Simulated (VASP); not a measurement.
VASP 6.6.1, LDA relaxation of cell and atoms, MgF$_{2}$ (fluorite)

INCAR

```
NBANDS = 15
LREAL = .FALSE.
ISMEAR = -1
LASPH = .TRUE.
EDIFF = 1E-7
PREC = Accurate
ENCUT = 600
NELM = 120
IBRION = 2
GGA = CA
LWAVE = .FALSE.
NSW = 40
LCHARG = .FALSE.
SIGMA = 0.02
EDIFFG = -5E-3
ISIF = 3
```

KPOINTS

```
KPOINTS created by Atomic Simulation Environment
0
Gamma
8 8 8
0 0 0
```

POSCAR

```
Mg F
 1.0000000000000000
    -0.0000000000000000    2.4992912633663296    2.4992912633663296
     2.4992912633663296   -0.0000000000000000    2.4992912633663296
     2.4992912633663296    2.4992912633663296   -0.0000000000000000
 Mg  F
   1   2
Cartesian
 -0.0000000000000000  0.0000000000000000 -0.0000000000000000
  1.2496456316831648  1.2496456316831648  1.2496456316831648
  3.7489368950494950  3.7489368950494950  3.7489368950494950
```

VASP ran with the recommended LDA PAW datasets (16 valence electrons in the cell).

Command

```
mpirun -np 1 vasp_std
```

OSZICAR

```
N       E                     dE             d eps       ncg     rms          rms(c)
DAV:   1     0.696191699962E+02    0.69619E+02   -0.99505E+03   942   0.113E+03
DAV:   2    -0.161375140211E+02   -0.85757E+02   -0.81638E+02  1143   0.252E+02
DAV:   3    -0.185241052513E+02   -0.23866E+01   -0.23845E+01  1017   0.388E+01
DAV:   4    -0.185317372311E+02   -0.76320E-02   -0.76319E-02  1052   0.253E+00
DAV:   5    -0.185317672688E+02   -0.30038E-04   -0.30038E-04  1094   0.147E-01    0.674E+00
DAV:   6    -0.172547144247E+02    0.12771E+01   -0.27333E+00  1003   0.161E+01    0.193E+00
DAV:   7    -0.172164424630E+02    0.38272E-01   -0.40374E-02   961   0.175E+00    0.123E+00
DAV:   8    -0.171980502960E+02    0.18392E-01   -0.19861E-02  1031   0.165E+00    0.178E-01
DAV:   9    -0.171978340547E+02    0.21624E-03   -0.92063E-04  1066   0.295E-01    0.510E-02
DAV:  10    -0.171978761285E+02   -0.42074E-04   -0.28388E-05   975   0.567E-02    0.614E-03
DAV:  11    -0.171978758561E+02    0.27243E-06   -0.24194E-06  1129   0.154E-02    0.527E-03
DAV:  12    -0.171978756824E+02    0.17373E-06   -0.23843E-07  1024   0.474E-03    0.185E-03
DAV:  13    -0.171978756377E+02    0.44679E-07   -0.15517E-07   645   0.405E-03
   1 F= -.17197876E+02 E0= -.17197876E+02  d E =-.171979E+02
       N       E                     dE             d eps       ncg     rms          rms(c)
DAV:   1    -0.171981920404E+02   -0.31636E-03   -0.42476E-03   905   0.669E-01    0.140E-01
DAV:   2    -0.171978978765E+02    0.29416E-03   -0.78314E-04   954   0.274E-01    0.190E-02
DAV:   3    -0.171978939102E+02    0.39663E-05   -0.15177E-05   912   0.339E-02    0.877E-03
DAV:   4    -0.171978917212E+02    0.21890E-05   -0.13441E-06  1094   0.126E-02    0.201E-03
DAV:   5    -0.171978916769E+02    0.44280E-07   -0.97408E-08   719   0.264E-03
   2 F= -.17197892E+02 E0= -.17197892E+02  d E =-.160392E-04
```

From OUTCAR

```
k-points           NKPTS =     29   k-points in BZ     NKDIM =     29   number of bands    NBANDS=     15

   NELECT =      16.0000    total number of electrons

   dimension x,y,z NGX =    28 NGY =   28 NGZ =   28
   dimension x,y,z NGXF=    56 NGYF=   56 NGZF=   56

  energy-cutoff  :      600.00
  volume of cell :       27.91
      direct lattice vectors                 reciprocal lattice vectors
    -0.000000000  2.407691891  2.407691891    -0.207667768  0.207667768  0.207667768
     2.407691891 -0.000000000  2.407691891     0.207667768 -0.207667768  0.207667768
     2.407691891  2.407691891 -0.000000000     0.207667768  0.207667768 -0.207667768

 k-points in reciprocal lattice and weights: KPOINTS created by Atomic Simulation Env
   0.00000000  0.00000000  0.00000000       0.002
   0.12500000  0.00000000  0.00000000       0.016
   0.25000000  0.00000000  0.00000000       0.016
   0.37500000  0.00000000  0.00000000       0.016
   0.50000000  0.00000000  0.00000000       0.008
   0.12500000  0.12500000  0.00000000       0.012
   0.25000000  0.12500000  0.00000000       0.047
   0.37500000  0.12500000  0.00000000       0.047
   ...

 E-fermi :   0.9086

 k-point     1 :       0.0000    0.0000    0.0000
  band No.  band energies     occupation
      1     -21.1294      2.00000
      2     -18.7269      2.00000
      3      -2.6863      2.00000
      4      -2.6863      2.00000
      5      -2.6863      2.00000
      6      -0.3729      2.00000
      7      -0.3729      2.00000
      8      -0.3729      2.00000
      9       6.9888      0.00000
     10      15.3220      0.00000
     11      15.3220      0.00000
     12      15.3220      0.00000
     13      18.7929      0.00000
     14      18.7929      0.00000
     15      22.4342      0.00000

 k-point     2 :       0.1250    0.0000    0.0000
  band No.  band energies     occupation
      1     -21.0310      2.00000
      2     -18.8152      2.00000
      3      -2.6796      2.00000
      4      -2.6303      2.00000
      5      -2.6303      2.00000
      6      -0.7032      2.00000
      7      -0.5054      2.00000
      8      -0.5054      2.00000
      9       7.5591      0.00000
     10      14.8522      0.00000
     11      15.6037      0.00000
     12      15.6037      0.00000
     13      18.8845      0.00000
     14      18.8845      0.00000
     15      23.3049      0.00000

 k-point     3 :       0.2500    0.0000    0.0000
  band No.  band energies     occupation
      1     -20.7543      2.00000
      2     -19.0654      2.00000
      3      -2.6653      2.00000
      4      -2.4608      2.00000
      5      -2.4608      2.00000
      6      -1.3952      2.00000
      7      -0.8557      2.00000
      8      -0.8557      2.00000
      9       8.9310      0.00000
     10      14.0306      0.00000
     11      16.3902      0.00000
     12      16.3902      0.00000
     13      19.0419      0.00000
     14      19.0419      0.00000
     15      23.7535      0.00000

 k-point     4 :       0.3750    0.0000    0.0000
  band No.  band energies     occupation
      1     -20.3508      2.00000
      2     -19.4396      2.00000
      3      -2.6176      2.00000
      4      -2.1758      2.00000
      5      -2.1758      2.00000
      6      -2.0313      2.00000
      7      -1.3158      2.00000
      8      -1.3158      2.00000
      9      10.5414      0.00000
     10      13.2460      0.00000
     11      17.4739      0.00000
     12      17.4739      0.00000
     13      18.9917      0.00000
     14      18.9917      0.00000
     15      23.1703      0.00000

 k-point     5 :       0.5000    0.0000    0.0000
  band No.  band energies     occupation
      1     -19.9127      2.00000
      2     -19.8646      2.00000
      3      -2.4913      2.00000
      4      -2.3849      2.00000
      5      -1.8211      2.00000
      6      -1.8211      2.00000
      7      -1.7410      2.00000
      8      -1.7410      2.00000
      9      11.6505      0.00000
     10      12.5450      0.00000
     11      18.4190      0.00000
     12      18.4190      0.00000
     13      18.5140      0.00000
     14      18.5140      0.00000
     15      23.0789      0.00000

 k-point     6 :       0.1250    0.1250    0.0000
  band No.  band energies     occupation
      1     -21.0008      2.00000
      2     -18.8387      2.00000
      3      -2.8116      2.00000
      4      -2.8116      2.00000
      5      -2.2764      2.00000
      6      -1.2118      2.00000
      7      -0.3235      2.00000
      8      -0.3235      2.00000
      9       7.7093      0.00000
     10      14.5000      0.00000
     11      15.8042      0.00000
     12      15.8042      0.00000
     13      18.5986      0.00000
     14      19.1929      0.00000
     15      23.6953      0.00000

 k-point     7 :       0.2500    0.1250    0.0000
  band No.  band energies     occupation
      1     -20.7917      2.00000
      2     -19.0185      2.00000
      3      -2.9059      2.00000
      4      -2.8546      2.00000
      5      -1.9872      2.00000
      6      -1.8663      2.00000
      7      -0.4843      2.00000
      8      -0.4058      2.00000
      9       8.7449      0.00000
     10      13.8358      0.00000
     11      16.3395      0.00000
     12      16.4705      0.00000
     13      18.3711      0.00000
     14      19.5954      0.00000
     15      24.0797      0.00000

 k-point     8 :       0.3750    0.1250    0.0000
  band No.  band energies     occupation
      1     -20.4451      2.00000
      2     -19.3275      2.00000
      3      -2.9494      2.00000
      4      -2.7346      2.00000
      5      -2.6673      2.00000
      6      -1.4366      2.00000
      7      -0.9077      2.00000
      8      -0.6986      2.00000
      9      10.2353      0.00000
     10      13.3260      0.00000
     11      16.9909      0.00000
     12      17.3862      0.00000
     13      18.0856      0.00000
     14      19.7362      0.00000
     15      23.6057      0.00000

 k-point     9 :       0.5000    0.1250    0.0000
  band No.  band energies     occupation
      1     -20.0257      2.00000
      2     -19.7239      2.00000
      3      -3.0993      2.00000
      4      -2.8785      2.00000
      5      -2.4434      2.00000
      6      -1.3897      2.00000
      7      -1.1078      2.00000
      8      -1.0072      2.00000
      9      11.5979      0.00000
     10      12.7809      0.00000
     11      17.6150      0.00000
     12      17.7232      0.00000
     13      18.2158      0.00000
     14      19.2482      0.00000
     15      23.9434      0.00000

 k-point    10 :      -0.3750    0.1250    0.0000
  band No.  band energies     occupation
      1     -20.1596      2.00000
      2     -19.5976      2.00000
      3      -3.2456      2.00000
      4      -2.5992      2.00000
      5      -2.0005      2.00000
      6      -1.8203      2.00000
      7      -1.5501      2.00000
      8      -0.6144      2.00000
      9      11.1993      0.00000
     10      13.0732      0.00000
     11      17.2069      0.00000
     12      18.1140      0.00000
     13      18.4470      0.00000
     14      18.6951      0.00000
     15      23.9239      0.00000

 k-point    11 :      -0.2500    0.1250    0.0000
  band No.  band energies     occupation
      1     -20.5659      2.00000
      2     -19.2247      2.00000
      3      -3.1707      2.00000
      4      -2.1736      2.00000
      5      -2.0511      2.00000
      6      -1.9739      2.00000
      7      -1.4583      2.00000
      8      -0.3310      2.00000
      9       9.7328      0.00000
     10      13.6751      0.00000
     11      16.7517      0.00000
     12      16.8688      0.00000
     13      18.8092      0.00000
     14      19.0226      0.00000
     15      24.1016      0.00000

 k-point    12 :      -0.1250    0.1250    0.0000
  band No.  band energies     occupation
      1     -20.8759      2.00000
      2     -18.9512      2.00000
      3      -2.9545      2.00000
      4      -2.4489      2.00000
      5      -2.3413      2.00000
      6      -1.3230      2.00000
      7      -0.9194      2.00000
      8      -0.2729      2.00000
      9       8.3528      0.00000
     10      14.2782      0.00000
     11      15.9651      0.00000
     12      16.1523      0.00000
     13      18.7953      0.00000
     14      19.1251      0.00000
     15      24.2512      0.00000

 k-point    13 :       0.2500    0.2500    0.0000
  band No.  band energies     occupation
      1     -20.6727      2.00000
      2     -19.0958      2.00000
      3      -3.0990      2.00000
      4      -3.0990      2.00000
      5      -2.8827      2.00000
      6      -1.2429      2.00000
      7      -0.2020      2.00000
      8      -0.2020      2.00000
      9       9.2869      0.00000
     10      13.1001      0.00000
     11      16.9762      0.00000
     12      16.9762      0.00000
     13      17.6107      0.00000
     14      20.3921      0.00000
     15      23.0589      0.00000

 ...

  Total       -0.0043792     -0.0043792     -0.0043792     -0.0000000     -0.0000000      0.0000000
  in kB       -0.2513463     -0.2513463     -0.2513463     -0.0000000     -0.0000000      0.0000000
  external PRESSURE =      -0.2513463 kB  Pullay stress =       0.0000000 kB

 POSITION                                       TOTAL-FORCE (eV/Angst)
 -----------------------------------------------------------------------------------
      4.81538      2.40769      2.40769        -0.000000     -0.000000     -0.000000
      1.20385      1.20385      1.20385         0.000000      0.000000      0.000000
      3.61154      3.61154      3.61154        -0.000000      0.000000     -0.000000
 -----------------------------------------------------------------------------------
    total drift:                                0.000000      0.000000      0.000000

  FREE ENERGIE OF THE ION-ELECTRON SYSTEM (eV)
  ---------------------------------------------------
  free  energy   TOTEN  =       -17.1978916769 eV

  energy  without entropy=      -17.1978916769  energy(sigma->0) =      -17.19789168
```

```json
{"ionic step": "1", "ΔE (meV/atom)": "0.0", "volume (Å³)": "27.88", "largest force (eV/Å)": "0.000", "pressure (GPa)": "0.16", "electronic steps": "13"}
{"ionic step": "2", "ΔE (meV/atom)": "0.0", "volume (Å³)": "27.91", "largest force (eV/Å)": "0.000", "pressure (GPa)": "-0.03", "electronic steps": "5"}
```

CONTCAR

```
Mg F
   1.00000000000000
    -0.0000000000000000    2.4076918913205891    2.4076918913205891
     2.4076918913205891   -0.0000000000000000    2.4076918913205891
     2.4076918913205891    2.4076918913205891   -0.0000000000000000
  Mg              F
     1     2
Direct
     0.0000000000000000    1.0000000000000000    1.0000000000000000
     0.2500000000000000    0.2500000000000000    0.2500000000000000
     0.7500000000000000    0.7500000000000000    0.7500000000000000

  0.00000000E+00  0.00000000E+00  0.00000000E+00
  0.00000000E+00  0.00000000E+00  0.00000000E+00
  0.00000000E+00  0.00000000E+00  0.00000000E+00
```

```
relaxed cell vector lengths : 3.405, 3.405, 3.405 Å
relaxed cell volume         : 27.91 Å³
```

The run was restarted once from its relaxed cell; OSZICAR and OUTCAR are the second run's.

The run (the restart alone) took about 26 s on one core of a shared host (Intel Xeon Platinum 8488C) and held 0.15 GiB at most.
